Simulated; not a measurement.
**LuAs (CsCl type): a single-point run**

Aim: a sound single-point run of LuAs (CsCl type). The structure is shown as the input types it.

Method: DFT, PBE, PAW with the program's default frozen-core files, scalar-relativistic.

1 further run of the same task is left out (set aside as unsound or not needed).

### Step 1. The starting structure

It takes space group Pm-3m (No. 221, cubic). The conventional cell has a = 2.129 Å, b = 2.129 Å, c = 2.129 Å, α = 90.00°, β = 90.00°, γ = 90.00°. Around Lu (site symmetry m-3m) lie 8 As at 1.84 Å. Around As (site symmetry m-3m) lie 8 Lu at 1.84 Å.

As a file:

```
CELL_PARAMETERS angstrom
2.12896 0.00000 0.00000
0.00000 2.12896 0.00000
0.00000 0.00000 2.12896
ATOMIC_POSITIONS crystal
Lu 0.00000 0.00000 0.00000
As 0.50000 0.50000 0.50000
```

### Step 2. Running it

File input.yaml:

```yaml
crystal:
  lattice:
    - [2.12895945, 0.0, 0.0]
    - [0.0, 2.12895945, 0.0]
    - [0.0, 0.0, 2.12895945]
  atoms:
    - { symbol: Lu, position: [0.0, 0.0, 0.0] }
    - { symbol: As, position: [0.5, 0.5, 0.5] }
kpoints:
  mp_grid: { grid: [12, 12, 12] }
scf:
  occupations: { method: fermi_dirac, width: 0.1 }
  max_iter: 80
hamiltonian:
  xc: pbe
  pseudopotentials: { kind: paw }
output:
  forces: true
  stress: true
  eigenvalues: true
  populations: true
```

On the command line:

```
dft run input.yaml --threads 1 --pin off --max-ram 2048MiB --backend cpu --events-out ev --progress --plain --runs-dir out
```

What happens when this is run?

This run ends as converged. It gives a pressure of 2632 GPa, which is large; a structure far from rest gives such values too, whatever the setting.

The structure was scaled down until the atoms press into each other. The shortest distance in the input is 1.84 Å, between atoms 1 (Lu) and 2 (As).

The cure: restore the intended size.

Cost: of two timed runs behind this (inputs of 2 atoms), the shorter took 5.7 s of wall time and the longer 7.7 s, on one thread of Arm Neoverse V1. The hosts were shared with other jobs. The program was a development build.
